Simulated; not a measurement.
**Kick test of a cell of BaLiAlH₄**

It was reached by relaxing an invented guess, and it needn't be the stable form of this composition.

Theory: DFT PBE, scalar-relativistic, plane waves, PAW. Settings: cutoff 420 eV, Γ-centred mesh 8×8×8 on the computed 14-atom cell, Gaussian smearing of 0.10 eV; no spin polarisation.

The cell below (14 atoms, space group Imma (No. 74)) is relaxed within its symmetry.

```yaml
crystal:
  lattice:
    - [-2.88044, 3.40666, 4.75775]
    - [2.88044, -3.40666, 4.75775]
    - [2.88044, 3.40666, -4.75775]
  atoms:
    - { symbol: Ba, position: [0.34479, 0.09479, 0.25000] }
    - { symbol: Ba, position: [0.65521, 0.90521, 0.75000] }
    - { symbol: Li, position: [0.00000, 0.50000, 0.00000] }
    - { symbol: Li, position: [0.00000, 0.00000, 0.50000] }
    - { symbol: Al, position: [0.00000, 0.50000, 0.50000] }
    - { symbol: Al, position: [0.50000, 0.50000, 0.00000] }
    - { symbol: H, position: [0.05152, 0.37243, 0.20054] }
    - { symbol: H, position: [0.94848, 0.14902, 0.32091] }
    - { symbol: H, position: [0.67189, 0.85098, 0.29946] }
    - { symbol: H, position: [0.32811, 0.62757, 0.17909] }
    - { symbol: H, position: [0.94848, 0.62757, 0.79946] }
    - { symbol: H, position: [0.05152, 0.85098, 0.67909] }
    - { symbol: H, position: [0.32811, 0.14902, 0.70054] }
    - { symbol: H, position: [0.67189, 0.37243, 0.82091] }
```

For the test it was strained at random (σ = 1.5 % a component), the atoms were moved at random (σ = 0.10 Å), and all was relaxed again on a coarse 4×4×4 mesh (in the run’s order of axes) with 0.20 eV smearing, with no symmetry imposed.

Question: Is the structure stable against such a distortion?

Answer: It returns, within 1 meV/atom of the unmoved cell on that mesh and with the same symmetry when read at 0.1 Å (C2/m at 0.01 Å, so small strains and shifts remain). No instability shows in this cell; modes of other wave vectors, which need another repeat, aren't tested.

Wall-clock times with 14 atoms in the input, where recorded: PBE single point, 7.6 s; PBE cell relaxation (2 runs), 2.4 to 2.5 min each. They ran on one thread of Arm Neoverse V1. Launch command: `dft run input.yaml --threads 1 --pin off --max-ram 2560MiB --backend cpu --events-out ev --progress --plain --runs-dir out`. This isn't a like-for-like benchmark. The hosts were shared with other jobs. The program was a development build.
